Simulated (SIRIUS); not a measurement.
Here is a SIRIUS 7.10.0 calculation.

The input sirius.json:

```json
{
  "control": {
    "processing_unit": "cpu",
    "verbosity": 2,
    "num_bands_to_print": 23,
    "print_forces": true,
    "print_stress": true
  },
  "parameters": {
    "electronic_structure_method": "pseudopotential",
    "xc_functionals": ["XC_GGA_X_PBE", "XC_GGA_C_PBE"],
    "gk_cutoff": 9.2,
    "pw_cutoff": 18.4,
    "ngridk": [10, 10, 5],
    "shiftk": [0, 0, 0],
    "smearing": "fermi_dirac",
    "smearing_width": 0.0018374661,
    "num_bands": 23,
    "num_mag_dims": 0,
    "num_dft_iter": 100,
    "energy_tol": 1e-08,
    "density_tol": 1e-06
  },
  "iterative_solver": {
    "type": "davidson",
    "min_tolerance": 1e-09,
    "tolerance_scale": [0.1, 0.25]
  },
  "mixer": {
    "type": "anderson",
    "beta": 0.7,
    "max_history": 8
  },
  "settings": {
    "tol_ne": 1e-10,
    "pseudo_grid_cutoff": 6.5
  },
  "unit_cell": {
    "lattice_vectors": [
      [1.0, 0.0, 0.0],
      [-0.500001588598, 0.866027203147, 0.0],
      [0.0, 0.0, 1.624534938029]
    ],
    "lattice_vectors_scale": 5.9477806964,
    "atom_coordinate_units": "lattice",
    "atom_types": ["Ir", "O"],
    "atom_files": {
      "O": "O.json",
      "Ir": "Ir.json"
    },
    "atoms": {
      "Ir": [
        [0.0, 0.0, 0.0]
      ],
      "O": [
        [0.66667, 0.33333, 0.17451],
        [0.33333, 0.66667, 0.82549]
      ]
    }
  }
}
```

Potentials or basis: PseudoDojo 0.4.1 PBE standard (scalar relativistic).

Launch:

```console
$ upf_to_json O.upf
$ upf_to_json Ir.upf
$ OMP_NUM_THREADS=1 sirius.scf --input=sirius.json --output=out.json --task=0
```

(1) Estimate the band gap on the k mesh.

(2) Predict the largest force.

(3) Predict the pressure.

## Answers

(1) none (metal or under the smearing width).

(2) 0.023 eV/Å.

(3) -0.5 GPa.

Caveat: an odd number of electrons without spin polarisation forces a metal; a magnetic or distorted state may lie lower.

Run time: the PBE single point behind this (3 atoms in its input) took 8.7 min on one thread of Arm Neoverse V2. The host was shared with other jobs.
